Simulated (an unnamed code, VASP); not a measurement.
# Two plane-wave programs on MgO

The input INCAR:

```
SYSTEM = MgO
PREC     = Accurate       ! precision mode
ENCUT    = 520            ! plane-wave cutoff, eV
EDIFF    = 1E-6           ! SCF threshold, eV
ISMEAR   = 0              ! smearing method
SIGMA    = 0.05           ! smearing width, eV
LREAL    = .FALSE.        ! projectors in reciprocal space
LASPH    = .TRUE.         ! aspherical terms in the spheres
NELM     = 100            ! most SCF steps
ALGO     = Normal         ! electronic algorithm
ISIF     = 2              ! what is computed and relaxed
LWAVE    = .FALSE.        ! write WAVECAR
LCHARG   = .FALSE.        ! write CHGCAR
LDIPOL   = .TRUE.       
IDIPOL   = 3            
DIPOL    = 0.5 0.5 0.355
GGA      = PE             ! functional
IVDW     = 12             ! dispersion correction
NBANDS   = 16             ! bands
```

The input KPOINTS:

```
Automatic mesh
0
G
  9 9 1
  0 0 0
```

Contents of POSCAR:

```
MgO
1.0
    3.2945171183      0.0000000000      0.0000000000
   -1.6472585592      2.8531355176      0.0000000000
    0.0000000000      0.0000000000     17.5000000000
Mg O
2 2
Direct
    0.3333333333      0.6666666667      0.2571428571
    0.8333333333      1.0000000000      0.4524906397
    0.6666666667      0.3333333333      0.2562674284
    0.5000000000      1.3333333333      0.4533721188
```

Input for the unnamed code:

```yaml
crystal:
  lattice:
    - [3.2945171183, 0.0, 0.0]
    - [-1.6472585592, 2.8531355176, 0.0]
    - [0.0, 0.0, 17.5]
  atoms:
    - { symbol: Mg, position: [0.3333333333, 0.6666666667, 0.2571428571] }
    - { symbol: O, position: [0.6666666667, 0.3333333333, 0.2562674284] }
    - { symbol: Mg, position: [0.8333333333, 1.0, 0.4524906397] }
    - { symbol: O, position: [0.5, 1.3333333333, 0.4533721188] }
kpoints:
  mp_grid: { grid: [9, 9, 1] }
hamiltonian:
  xc: pbe
  pseudopotentials: { kind: paw, paw: { folder: soft_1 } }
  dispersion: d3bj
scf:
  occupations: { method: gaussian, width: 0.01 }
output:
  forces: true
  eigenvalues: true
efield:
  axis: 3
  dipole_correction: true
  ramp_width: 0.04
```

The cell was built by a generator and needn't be a form met in nature.

Alike in both runs: task single point; functional PBE; dispersion D3(BJ); k mesh 9 × 9 × 1; no spin polarisation.

|  | VASP | unnamed code |
| --- | --- | --- |
| version | VASP 6.6.1 | unnamed code |
| potentials or method | VASP PAW PBE potentials, release 64 (Mg, O) | scalar-relativistic, plane waves, PAW |
| plane-wave cutoff (eV) | 520 | 420 |
| occupations | gaussian, width 0.05 eV | gaussian, width 0.01 eV |
| valence electrons in the cell | 16 | 32 |

```csv
,VASP,unnamed code,unnamed code less VASP
gap on the k mesh at the Fermi level (eV),2.77,2.78,+0.017
rms of the force components (eV/Å),0.032,0.032,-0.0001
```

The two sets of potentials don't hold the same shells in valence.

Expect the measured gap to be larger: semilocal functionals such as PBE lack the derivative discontinuity.

Run times:

|  | unnamed code | VASP |
| --- | --- | --- |
| wall time | 14 s | not given |
| run on | 1 thread | 1 core |
| processor | Arm Neoverse V1 | Intel Xeon Platinum 8559C (Emerald Rapids) |
| launch command | `dft run input.yaml --threads 1 --pin off --max-ram 3072MiB --backend cpu --events-out ev --progress --plain --runs-dir out` | `mpirun -np 1 vasp_std > vasp.out` |

Each run was timed once on a host shared with other jobs, which can slow it. A run may also have computed things that aren't shown. The unnamed code was a development build. These times show the scale of the cost.
